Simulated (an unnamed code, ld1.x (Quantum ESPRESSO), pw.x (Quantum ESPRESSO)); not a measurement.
# Al: does the RRKJ potential hold in the solid?

```
Element                 : Al (Z = 13)
Generator               : ld1.x (Quantum ESPRESSO) 7.5
Type                    : norm-conserving RRKJ (Kleinman–Bylander form)
Functional              : PBE
Relativity              : scalar-relativistic
Frozen core             : [Ne]
Valence charge          : 3
Reference configuration : 3s2 3p1
Partial waves           : 3p (bound): rc 2.85 bohr; 3d channel at 0.05 Ry: rc 2.45 bohr; 3s (bound): rc 2.20 bohr
Local potential         : the s channel
Core correction         : a·sin(br)/r model core, default radius (core density twice the valence density)
```

Atomic tests: cutoffs needed: 10 Ry and 25 Ry (the cutoffs (Ry, on a coarse ladder) from which the occupation-weighted sum of valence levels, in a spherical-Bessel basis at the reference potential, stays within 10 and 1 mRy of its value at 400 Ry); ghost test: no extra level below or beside the all-electron valence levels (p, d, s, f tested) (spherical-Bessel basis up to 400 Ry, 20 bohr box); largest excitation error: +30 meV (all-electron minus pseudo) for 3s1 3p0, out of 7 test configurations.

Crystal test: bcc Al in pw.x 7.5, no spin, 14³ k-points, Fermi–Dirac smearing 0.01 Ry, cutoffs 50/200 Ry. The reference is all-electron LAPW (unnamed code) with the same functional, mesh and smearing; V0 and B0 come from Birch–Murnaghan fits to the pressures at five volumes. Errors are pseudo minus all-electron; Δ is the rms difference of the E(V) curves that follow from these fits, minima aligned, over ±6 % about the mean V0. Mesh and smearing are coarse, so the numbers serve the comparison and aren't converged zero-temperature values; the lattice is a test structure that the element need not adopt.

All-electron: a0 = 3.237 Å (V0 = 16.96 Å³/atom), B0 = 68.4 GPa.

How far does the potential miss the all-electron equation of state?

mean pressure error (GPa): -0.90; a0 (Å): 3.223; a0 error (%): -0.44; B0 error (%): +0.5; Δ (meV/atom): 3.4. The largest radius (2.85 bohr) exceeds half the bond length (2.65 bohr), so the spheres overlap, which is one possible source of error among others.

```json
{"V (Å³/atom)": "16.098", "P all-electron (GPa)": "4.02", "P pseudo (GPa)": "2.93"}
{"V (Å³/atom)": "16.521", "P all-electron (GPa)": "1.91", "P pseudo (GPa)": "0.93"}
{"V (Å³/atom)": "16.945", "P all-electron (GPa)": "0.07", "P pseudo (GPa)": "-0.82"}
{"V (Å³/atom)": "17.369", "P all-electron (GPa)": "-1.53", "P pseudo (GPa)": "-2.33"}
{"V (Å³/atom)": "17.792", "P all-electron (GPa)": "-2.94", "P pseudo (GPa)": "-3.67"}
```

At the middle volume, how do free energy and pressure move when the wave cutoff is lowered (ecutrho kept at four times it)?

| cutoff (Ry) | shift of F (meV/atom) | shift of P (GPa) |
| --- | --- | --- |
| 22 | +21.6 | -0.57 |
| 30 | +4.9 | +0.13 |
| 40 | +1.2 | +0.09 |

Input at the middle volume:

```
&control
  calculation='scf', prefix='x', pseudo_dir='./', outdir='./tmp', tstress=.true., disk_io='low'
/
&system
  ibrav=0, nat=1, ntyp=1, ecutwfc=50, ecutrho=200, nbnd=8,
  occupations='smearing', smearing='fd', degauss=0.01
/
&electrons
  conv_thr=1e-09, mixing_beta=0.4, electron_maxstep=70
/
ATOMIC_SPECIES
Al 1.0 Al.UPF
CELL_PARAMETERS angstrom
  -1.61805716 1.61805716 1.61805716
  1.61805716 -1.61805716 1.61805716
  1.61805716 1.61805716 -1.61805716
ATOMIC_POSITIONS crystal
Al 0.0000 0.0000 0.0000
K_POINTS automatic
14 14 14 0 0 0
```

```bash
pw.x < Al.scf.in > Al.scf.out
```

Lines of the output:

```
Message from routine setup:
     using ibrav=0 with symmetry is DISCOURAGED, use correct ibrav instead
     lattice parameter (alat)  =       5.2961  a.u.
     unit-cell volume          =     114.3505 (a.u.)^3
     number of electrons       =         3.00
     number of Kohn-Sham states=            8
     kinetic-energy cutoff     =      50.0000  Ry
     charge density cutoff     =     200.0000  Ry
     scf convergence threshold =      1.0E-09
     Exchange-correlation= PBE
     number of k points=   104  Fermi-Dirac smearing, width (Ry)=  0.0100
     iteration #  1     ecut=    50.00 Ry     beta= 0.40
     total energy              =      -5.46761557 Ry
     estimated scf accuracy    <       0.00627784 Ry
     iteration #  2     ecut=    50.00 Ry     beta= 0.40
     total energy              =      -5.46674625 Ry
     estimated scf accuracy    <       0.00199502 Ry
     iteration #  3     ecut=    50.00 Ry     beta= 0.40
     total energy              =      -5.46682394 Ry
     estimated scf accuracy    <       0.00000133 Ry
     iteration #  4     ecut=    50.00 Ry     beta= 0.40
     total energy              =      -5.46682493 Ry
     estimated scf accuracy    <       0.00000006 Ry
     iteration #  5     ecut=    50.00 Ry     beta= 0.40
     total energy              =      -5.46682494 Ry
     estimated scf accuracy    <       0.00000002 Ry
     iteration #  6     ecut=    50.00 Ry     beta= 0.40
     the Fermi energy is     7.6437 ev
!    total energy              =      -5.46682494 Ry
     estimated scf accuracy    <          2.7E-11 Ry
     smearing contrib. (-TS)   =      -0.00173577 Ry
     The total energy is F=E-TS. E is the sum of the following terms:
     one-electron contribution =       2.88277544 Ry
     hartree contribution      =       0.00494454 Ry
     xc contribution           =      -2.99694312 Ry
     ewald contribution        =      -5.35586604 Ry
     convergence has been achieved in   6 iterations
          total   stress  (Ry/bohr**3)                   (kbar)     P=       -8.18
```

The run at the middle volume (104 k-points, 6 iterations) took about 4.9 s on one core of a shared host (Intel(R) Xeon(R) Platinum 8488C, 192 threads, 1488 GiB, load 88).
